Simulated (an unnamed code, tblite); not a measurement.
## A script for LaAs (GFN1-xTB)

These are simulated results from tblite 0.8.0, not measurements. The cell was built from a prototype and was relaxed with r2SCAN in plane waves (unnamed code). Not every such cell is a known phase. All runs are without spin polarisation.

It is cubic, Pm-3m (No. 221); a = 3.744 Å in the conventional setting, 26.24 Å³ an atom. La is surrounded by 8 As at 3.24 Å; As is surrounded by 8 La at 3.24 Å.

tblite solves periodic systems at the zone centre alone, so the script builds a cluster of 3×3×3 conventional cells (54 atoms), which folds in a coarse mesh of k points.

The script, run.py:

```python
import json
from ase import Atoms
from ase.build import make_supercell
from ase.units import Bohr, GPa, Hartree
from tblite.interface import Calculator

atoms = Atoms(['La', 'As'],
              cell=[[3.74405492, 0.0, 0.0], [0.0, 3.74405492, 0.0], [0.0, 0.0, 3.74405492]],
              scaled_positions=[[0.0, 0.0, 0.0], [0.5, 0.5, 0.5]],
              pbc=True)
cluster = make_supercell(atoms, [[3, 0, 0], [0, 3, 0], [0, 0, 3]])
calc = Calculator('GFN1-xTB', cluster.numbers, cluster.positions / Bohr, lattice=cluster.cell[:] / Bohr, periodic=cluster.pbc)
calc.set('temperature', 0.02 / Hartree)
calc.set('max-iter', 150)
res = calc.singlepoint()
levels = res.get('orbital-energies') * Hartree
nv = round(res.get('orbital-occupations').sum() / 2)
cells = len(cluster) // len(atoms)
out = {'energy_per_cell': res.get('energy') * Hartree / cells, 'homo': levels[nv - 1], 'lumo': levels[nv],
       'stress': (-res.get('virial') * Hartree / cluster.get_volume() / GPa).tolist(), 'charges': res.get('charges')[:len(atoms)].tolist(), 'electrons': 2 * nv / cells}
json.dump(out, open('results.json', 'w'))
for key, value in out.items():
    print(key, value)
```

Command: `python run.py`.

The log:

```
------------------------------------------------------------
  cycle        total energy    energy error   density error
------------------------------------------------------------
      1     -57.70385931449  -5.7132371E+01   1.2499770E+00
      2      180.2833509162   2.3798721E+02   2.8429561E+00
      3     -86.25716357161  -2.6654051E+02   5.4407215E-01
      4     -66.72564891951   1.9531515E+01   7.7737267E-01
      5     -145.2403177991  -7.8514669E+01   1.3190394E+00
      6     -103.2209863676   4.2019331E+01   8.2723237E-01
      7     -93.80102074579   9.4199656E+00   8.3147883E-01
      8     -81.35299272491   1.2448028E+01   4.4880165E-01
      9     -152.6734847362  -7.1320492E+01   1.3214473E+00
     10     -130.3735847698   2.2299900E+01   1.1766941E+00
     11     -144.6487414654  -1.4275157E+01   1.1810892E+00
     12     -104.8208659072   3.9827876E+01   1.0663674E+00
     13     -96.84718491640   7.9736810E+00   1.0129204E+00
     14     -112.5336210696  -1.5686436E+01   1.1139435E+00
     15     -87.32078779051   2.5212833E+01   9.8300625E-01
     16     -89.31778147768  -1.9969937E+00   9.0535393E-01
     17     -152.2003183086  -6.2882537E+01   1.3248357E+00
     18     -151.8590201886   3.4129812E-01   1.3232231E+00
     19     -183.0265461060  -3.1167526E+01   1.4546805E+00
     20     -179.8223854259   3.2041607E+00   1.4248580E+00
     21     -169.0782089132   1.0744177E+01   1.3991074E+00
     22     -161.3870028901   7.6912060E+00   1.3704647E+00
     23     -134.1935175741   2.7193485E+01   1.2421242E+00
     24     -143.3702949938  -9.1767774E+00   1.2549221E+00
     25     -115.7026630986   2.7667632E+01   1.0025924E+00
     26     -114.1935833247   1.5090798E+00   9.3707535E-01
     27     -112.2401577895   1.9534255E+00   8.8032072E-01
     28     -111.1815742610   1.0585835E+00   8.4882065E-01
     29     -110.4116390009   7.6993526E-01   8.0958516E-01
     30     -110.7676646637  -3.5602566E-01   8.0513723E-01
     31     -111.6360419086  -8.6837724E-01   7.9081389E-01
     32     -118.6833648532  -7.0473229E+00   9.0329761E-01
     33     -105.3774130337   1.3305952E+01   7.5517462E-01
     34     -105.9604560712  -5.8304304E-01   7.3245146E-01
     35     -98.25042504083   7.7100310E+00   6.6121588E-01
     36     -91.88068757408   6.3697375E+00   6.3395418E-01
     37     -90.30298630338   1.5777013E+00   6.4846507E-01
     38     -88.97891155953   1.3240747E+00   5.7635980E-01
     39     -87.25141741926   1.7274941E+00   5.1617568E-01
     40     -87.13190657084   1.1951085E-01   4.5593152E-01
     41     -86.81300587451   3.1890070E-01   4.3161097E-01
     42     -86.88071631405  -6.7710440E-02   4.3395369E-01
     43     -85.64638710216   1.2343292E+00   3.5996819E-01
     44     -85.85099479545  -2.0460769E-01   3.1728280E-01
     45     -86.16625639119  -3.1526160E-01   2.9825994E-01
     46     -86.48174261283  -3.1548622E-01   3.0917554E-01
     47     -86.47815071825   3.5918946E-03   3.0194252E-01
     48     -86.44103864488   3.7112073E-02   3.1916008E-01
     49     -86.19776263035   2.4327601E-01   3.0334314E-01
     50     -86.41857424832  -2.2081162E-01   3.0377615E-01
     51     -86.53353555140  -1.1496130E-01   3.0815251E-01
     52     -86.64992310026  -1.1638755E-01   3.1735279E-01
     53     -86.65332201387  -3.3989136E-03   3.1599035E-01
     54     -86.62842400909   2.4898005E-02   3.1173814E-01
     55     -86.60739306782   2.1030941E-02   3.0725372E-01
     56     -86.60880141467  -1.4083469E-03   2.9210084E-01
     57     -86.57925963972   2.9541775E-02   2.9167905E-01
     58     -86.69599394423  -1.1673430E-01   3.2219311E-01
     59     -86.80059761289  -1.0460367E-01   3.2858817E-01
     60     -86.60482448452   1.9577313E-01   2.9756462E-01
     61     -86.95613880088  -3.5131432E-01   3.0573678E-01
     62     -86.84352224389   1.1261656E-01   2.9386824E-01
     63     -86.73165126094   1.1187098E-01   2.6960362E-01
     64     -86.74156850754  -9.9172466E-03   2.5655678E-01
     65     -86.83939346311  -9.7824956E-02   2.4902696E-01
     66     -86.92024670278  -8.0853240E-02   2.4320225E-01
     67     -86.94284462332  -2.2597921E-02   2.2305454E-01
     68     -87.03939743377  -9.6552810E-02   2.2736719E-01
     69     -87.28115966844  -2.4176223E-01   2.4736781E-01
     70     -86.78428526019   4.9687441E-01   2.3614672E-01
     71     -86.77963542170   4.6498385E-03   2.1225716E-01
     72     -86.91398264125  -1.3434722E-01   1.7084224E-01
     73     -86.91205148572   1.9311555E-03   1.6812264E-01
     74     -86.93925432206  -2.7202836E-02   1.7916387E-01
     75     -86.91243665934   2.6817663E-02   1.7687912E-01
     76     -86.87020375164   4.2232908E-02   1.7277645E-01
     77     -86.88786682278  -1.7663071E-02   1.6719184E-01
     78     -86.93720878096  -4.9341958E-02   1.5186353E-01
     79     -86.95045553615  -1.3246755E-02   1.6645892E-01
     80     -86.98265503041  -3.2199494E-02   1.3734022E-01
     81     -87.02905225958  -4.6397229E-02   1.1267656E-01
     82     -87.04861462802  -1.9562368E-02   1.0609577E-01
     83     -87.04669915948   1.9154685E-03   1.0080608E-01
     84     -87.07137834699  -2.4679188E-02   8.8154734E-02
     85     -87.08215337848  -1.0775031E-02   8.1633281E-02
     86     -87.09376719410  -1.1613816E-02   7.2344421E-02
     87     -87.10494019090  -1.1172997E-02   6.5569848E-02
     88     -87.11941006555  -1.4469875E-02   5.2623953E-02
     89     -87.12286747352  -3.4574080E-03   4.7715962E-02
     90     -87.12650543749  -3.6379640E-03   4.3271868E-02
     91     -87.13055583566  -4.0503982E-03   3.7585914E-02
     92     -87.13356369330  -3.0078576E-03   3.1087442E-02
     93     -87.13538547706  -1.8217838E-03   2.5838266E-02
     94     -87.13817117949  -2.7857024E-03   1.9882719E-02
     95     -87.13969873219  -1.5275527E-03   1.4213163E-02
     96     -87.14012861596  -4.2988377E-04   1.2865751E-02
     97     -87.14073931847  -6.1070252E-04   1.0356094E-02
     98     -87.14116229884  -4.2298037E-04   7.7517300E-03
     99     -87.14139517002  -2.3287118E-04   6.1215072E-03
    100     -87.14154135962  -1.4618959E-04   4.4351454E-03
    101     -87.14162362605  -8.2266431E-05   2.8238590E-03
    102     -87.14166879027  -4.5164219E-05   1.8322624E-03
    103     -87.14169203192  -2.3241652E-05   1.1293018E-03
    104     -87.14169816263  -6.1307112E-06   7.1721193E-04
    105     -87.14169985412  -1.6914884E-06   5.5598869E-04
    106     -87.14170188542  -2.0313021E-06   3.3180269E-04
    107     -87.14170238926  -5.0383731E-07   2.1239447E-04
    108     -87.14170264575  -2.5648659E-07   1.3100165E-04
    109     -87.14170270421  -5.8464039E-08   9.1089051E-05
    110     -87.14170272798  -2.3766333E-08   7.3481480E-05
    111     -87.14170274394  -1.5966961E-08   5.6864191E-05
    112     -87.14170275432  -1.0381143E-08   4.3165930E-05
    113     -87.14170276105  -6.7277455E-09   3.2998030E-05
    114     -87.14170276521  -4.1628141E-09   2.3981719E-05
    115     -87.14170276758  -2.3695037E-09   1.8222848E-05
------------------------------------------------------------

energy_per_cell -87.82394491960765
homo -5.200146975886075
lumo -5.200146809654767
stress [[-2.394451397411782, 1.6534872193225598e-07, 1.6590872194689024e-07], [1.6534872190920644e-07, -2.3944513893663335, 1.6557224774237072e-07], [1.6590872198406483e-07, 1.6557224775524993e-07, -2.394451391746708]]
charges [0.12874468067204536, -0.12874978463117304]
electrons 8.0
```

The cycle table is in hartree for the whole cluster, and the lines after it are in eV (the energy for one cell). The printed stress is in GPa and positive in compression, and the pressure is its mean diagonal.

GFN1-xTB gives no gap at the points read. On the same cell, plane-wave PBE (unnamed code, 8×8×8 k points and the special points) gives no gap (an overlap of 0.54 eV at the points read) and r2SCAN no gap (an overlap of 0.44 eV at the points read); on shared hosts these took about 2.5 and 6 core-seconds on the 2-atom cell. Spin-orbit coupling, left out in all these runs, can cut or reorder the gap by tenths of an eV, up to about 1 eV with Pb or Bi.

The pressure on this cell is -2.4 GPa (positive in compression).

xTB was fitted mostly to molecules, and a small cluster samples few k points, so gaps, pressures and kinks along a curve can be far from a solid's.

The runs are scalar-relativistic, without spin-orbit coupling.
